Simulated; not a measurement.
Theory: DFT PBE, scalar-relativistic, plane waves, PAW. Cutoff 420 eV, Γ-centred meshes of about 0.25 Å⁻¹ or finer for metals and 0.3 Å⁻¹ for insulators (2π included), Gaussian smearing. No spin polarisation.

Temperature and zero-point effects are left out.

Two forms of Ru2C were relaxed alike.

1.

Space group Fd-3m:1 (No. 227). a = 8.165 Å, b = 8.165 Å, c = 8.165 Å, α = 90.00°, β = 90.00°, γ = 90.00°
```tsv
atom	site	symmetry	x	y	z
Ru	32e	.3m	0.8696	0.1304	0.1304
C	16c	.-3m	0.8750	0.8750	0.1250
```

2.

Space group R-3m:H (No. 166). a = 2.899 Å, b = 2.899 Å, c = 14.023 Å, α = 90.00°, β = 90.00°, γ = 120.00°
```csv
atom,site,symmetry,x,y,z
Ru,6c,3m,0.3333,0.6667,0.9112
C,3a,-3m,0.0000,0.0000,0.0000
```

Question: Which form is favoured at zero pressure, and by what margin per atom?

Answer: Cell 2 is lower, by 9 meV/atom. Cell 1 has space group Fd-3m (No. 227), 11.3 Å³/atom and no gap on its mesh; cell 2 has the anti-cadmium chloride type, space group R-3m (No. 166), 11.3 Å³/atom and no gap. Even the lower one lies +0.44 eV/atom against the reference forms of the elements (uncorrected), so neither is stable at this level. In cell 1, Ru has 3 C at 2.09 Å and 12 Ru at 2.76–3.01 Å; around C lie 6 Ru at 2.09 Å. In cell 2, Ru has 3 C at 2.09 Å and 12 Ru at 2.75–3.00 Å; C has 6 Ru at 2.09 Å. Both come from trial cells of a structure search, whose lowest cell (Pbcn, 11.5 Å³/atom) lies 131 meV/atom below the lower of the two.

The k mesh leaves some 4 meV/atom of noise in the energy of each metallic cell. Trial moments fell under 0.15 μB along the way in Fd-3m and R-3m; another start might hold them. Cells relaxed within their symmetry can be saddle points. Some candidate types were left out of the draw beforehand, so a known form may be missing.

Wall time of the runs with 3 to 12 atoms in the input, where recorded: PBE single point (2 runs), 10 to 49 s each; PBE cell relaxation (3 runs), 2.9 to 7.4 min each. They ran on one thread of Intel Xeon Platinum 8259CL (Skylake/Cascade Lake). Launch command: `dft run input.yaml --threads 1 --pin off --max-ram 2560MiB --backend cpu --events-out ev --progress --plain --runs-dir out`. Each time covers all that its run computed. The hosts were shared, and the program was a development build.
